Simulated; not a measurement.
## AlB2-type GdB2

Level of theory: DFT, r²SCAN, scalar-relativistic, collinear spin; plane waves to 500 eV with PAW datasets, 12×12×8 k-mesh, Gaussian smearing of 0.05 eV; PAW files: the program's generated set soft_2.

```
Gd B
1.0
     3.29207    0.00000    0.00000
    -1.64603    2.85101    0.00000
     0.00000    0.00000    3.97712
Gd B
1 2
Direct
  0.00000 0.00000 0.00000
  0.33333 0.66667 0.50000
  0.66667 0.33333 0.50000
```

The compound is reported in the structure type of the start.

Magnetic state: ferromagnetic, site spin moments Gd 7.11 μB.

The run above is the reference. The same cell was run again with other input settings; several of them aren't fit for production, so the rows show the settings' effect and aren't properties of the material.

| keys changed | outcome | ΔE (meV/atom) | P (GPa) | gap on the mesh (eV) | cell moment (μB) | largest force component (eV/Å) | SCF iterations | rough core-seconds | new warnings |
| --- | --- | --- | --- | --- | --- | --- | --- | --- | --- |
| none (reference) | converged | 0.0 | 0.0 | metal | 7.44 | 0.000 | – | – | – |
| hamiltonian.dispersion: "d3bj"; basis.ecutrho_ratio: 4 → 12 | converged | – | -2.2 | metal | 7.44 | 0.000 | 13 | 40 | dispersion damping borrowed |
| hamiltonian.xc: "r2scan" → "rpbe" | converged | – | 2.6 | metal | 7.18 | 0.000 | 10 | 16 | – |
| scf.convergence.dr2_threshold: 1e-09; basis.ecutrho_ratio: 4 → 8 | converged | 0.0 | 0.0 | metal | 7.44 | 0.000 | 16 | 40 | stress scf threshold loose |
| scf.convergence.dr2_threshold: 0.0001 | converged | 0.0 | 0.0 | metal | 7.44 | 0.000 | 9 | 20 | force scf threshold loose; stress scf threshold loose |

These changes also left energy (to 0.1 meV/atom), pressure, gap, moment and forces as in the reference: scf.lower_state_search: "off" | scf.algorithm: "density_mixing".

ΔE is the energy with the smearing extrapolated to zero. It is left out where the change alters the Hamiltonian or the spin treatment. The varied runs start from atomic densities (corrected by the program's trained start where that serves), with the default search for lower states unless a row changes it, while the reference went on from a saved state, so a magnet may end in another state whatever the setting.

**Question.** What happens with these changes: hamiltonian.dispersion: "d3bjatm"?

**Answer.** outcome converged, P (GPa) -1.5, gap on the mesh (eV) metal, cell moment (μB) 7.44, largest force component (eV/Å) 0.000, SCF iterations 13, rough core-seconds 25.

The pair part of a dispersion correction pulls inward (a three-body part mostly pushes out), and in metals and ionic crystals with large ions it often overbinds.

1 further run (cut off, refused for memory, with changed atoms or starts, or in doubt) is left out.

Of the reference: Without a U the 4f levels of Gd lie too near the Fermi level, so their share of the states there, and what hangs on it, is overstated. For elements this heavy, spin–orbit coupling would shift levels and gaps; it isn't included here. The run wasn't fully tested for a lower electronic state. Site moments are of spin, integrated over atomic spheres.

Hardware used for the timed runs behind this: 2 threads of Intel Xeon Platinum 8175M (Skylake/Cascade Lake). The hosts were shared with other jobs. The program was a development build.
